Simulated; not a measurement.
# ¹⁴N nuclear quadrupole resonance in Ta5N6

Cell: a COD entry whose atoms were relaxed with PBE, the cell held.

```cif
data_Ta5N6
_symmetry_space_group_name_H-M 'P6_3/mcm'
_symmetry_Int_Tables_number 193
_cell_length_a 5.1760
_cell_length_b 5.1760
_cell_length_c 10.3530
_cell_angle_alpha 90.000
_cell_angle_beta 90.000
_cell_angle_gamma 120.000
loop_
_atom_site_label
_atom_site_type_symbol
_atom_site_symmetry_multiplicity
_atom_site_Wyckoff_symbol
_atom_site_fract_x
_atom_site_fract_y
_atom_site_fract_z
Ta1 Ta 4 d 0.3333 0.6667 0.0000
Ta5 Ta 6 g 0.3248 0.0000 0.2500
N N 12 k 0.3377 0.0000 0.6215
```

One atom of each set is listed.

Level of theory: DFT, PBE, plane waves and PAW, with spin–orbit coupling, 420 eV cutoff, Γ-centred 8×8×4 k-points, Fermi–Dirac smearing 0.05 eV.

¹⁴N: I = 1, Q = 20.44 mb (year-2017 value). Static lattice, zero field.

(1) At which frequencies do the ¹⁴N NQR lines lie?

Answers

(1) For I = 1 the lines are ν± = (3/4)|C_Q|(1 ± η/3) and ν₀ = |C_Q|η/2.

| site | atoms | V_zz (10²¹ V/m²) | C_Q (MHz) | η | line frequencies (MHz) |
| --- | --- | --- | --- | --- | --- |
| N | 12 | -0.72 | -0.354 | 0.98 | 0.173, 0.179, 0.352 |

At this cell the PBE pressure is 7 GPa, so with PBE the cell would grow if it were relaxed. With no gap above 0.1 eV, as in a metal, the gradients converge slowly in k; expect changes of a tenth or more on a denser mesh.

Hardware: 4 threads of AMD EPYC 9R45 (Zen 5) (x86_64; 16 cores open to the job, memory cap 8.0 GiB, no GPU), a shared host with a load of 0.5 a core. Wall time 69 s, CPU time 4.5 min, peak memory 4.7 GiB.
